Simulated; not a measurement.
## LiF: phonon entropy and phonon heat capacity against temperature

Harmonic vibrational free energy, entropy and heat capacity at constant volume, per atom, from the force constants of a q mesh, imaginary modes left out; plane waves with PAW datasets, Gamma-centred k mesh. The results are calculated, by an electronic-structure code.

Structure of every row (space group F-43m, No. 216):
```
CELL_PARAMETERS angstrom
0.00000 2.18210 2.18210
2.18210 0.00000 2.18210
2.18210 2.18210 0.00000
ATOMIC_POSITIONS crystal
Li 0.75000 0.75000 0.75000
F 0.00000 0.00000 0.00000
```

Settings of every row: functional PBE; dispersion none; spin none; wave cutoff 420 eV; k mesh 12x12x12; occupations fixed; smearing width 0 eV; pressure 0 GPa; phonon method linear response; q mesh 4x4x4.

Limits: phonon interpolation lacks quadrupole term; the cell comes from a prototype or a list of computed structures and needn't be the stable phase.

| row | temperature (K) | phonon entropy (kB/atom) | phonon heat capacity (kB/atom) | phonon free energy (meV/atom) |
| --- | --- | --- | --- | --- |
| 1 | 200 | 1.381 | 1.879 | 53.6 |
| 2 | 300 | 2.251 | 2.38 | 37.8 |
| 3 | 400 | 2.972 | 2.619 | 15.2 |
| 4 | 500 | 3.572 | 2.745 | -13.1 |
| 5 | 600 | 4.079 | 2.819 | -46.1 |
| 6 | 700 | 4.517 | 2.865 | -83.2 |
| 7 | 800 | ? | ? | ? |
| 8 | 900 | 5.244 | 2.917 | -167.5 |
| 9 | 1000 | 5.553 | 2.932 | -214.1 |

Question: what phonon entropy and phonon heat capacity should row 7 give?

Worked fit of phonon entropy. Entropy rises as the heat capacity times the change of ln T, so take t = ln(T / 300 K). The shown rows have t = -0.4055, 0, 0.2877, 0.5108, 0.6931, 0.8473, 1.0986, 1.204. Least squares give phonon entropy = 2.2768 + 2.368 × t + 0.30343 × t² kB/atom; a straight line predicts inner rows, each left out in turn, worse (root mean square 0.074 against 0.02 kB/atom). The rows lie off it by 0.015, -0.026, -0.011, 0.006, 0.015, 0.016, -0.001, -0.015 (root mean square 0.015 kB/atom), a smooth pattern that one more power would take up: the form is only approximate. The slope at t = 0, 2.37 kB/atom, estimates the heat capacity at 300 K. The withheld row has t = 0.9808, so the fit gives 2.2768 + 2.368 × (0.9808) + 0.30343 × (0.9808)² = 4.891 kB/atom.

The calculation gave 4.902 kB/atom. The fit lies 0.011 kB/atom (0.26 % of the column's range) below it; its largest miss of a shown row is 0.026 kB/atom.

Worked fit of phonon heat capacity. At high temperature a harmonic heat capacity falls short of its limit by a term in 1/T², so take t = (100 K / T)². The shown rows have t = 0.25, 0.11111, 0.0625, 0.04, 0.02778, 0.02041, 0.01235, 0.01. Least squares give phonon heat capacity = 2.9931 − 6.4335 × t + 7.916 × t² kB/atom; a straight line predicts inner rows, each left out in turn, worse (root mean square 0.045 against 0.0053 kB/atom). The rows lie off it by 0.000, 0.004, -0.003, -0.003, -0.001, 0.000, 0.002, 0.002, a smooth pattern that one more power would take up: the form is only approximate. The constant, 2.9931 kB/atom, is to be held against the harmonic limit of 3 k_B an atom. The withheld row has t = 0.01562, so the fit gives 2.9931 − 6.4335 × (0.01562) + 7.916 × (0.01562)² = 2.895 kB/atom.

The calculation gave 2.896 kB/atom. The fit lies 0.001 kB/atom (0.095 % of the column's range) below it, one unit of the last digit.

The other values of row 7: phonon free energy -123.8 meV/atom.

Run time: the PBE phonon run behind this took 3.2 min on one thread of Arm Neoverse V2, with a peak memory of 0.9 GiB. Command: `dft run input.yaml --threads 1 --pin off --max-ram 2560MiB --backend cpu --events-out ev --progress --plain --runs-dir out`. The host was shared, and the program was a development build.
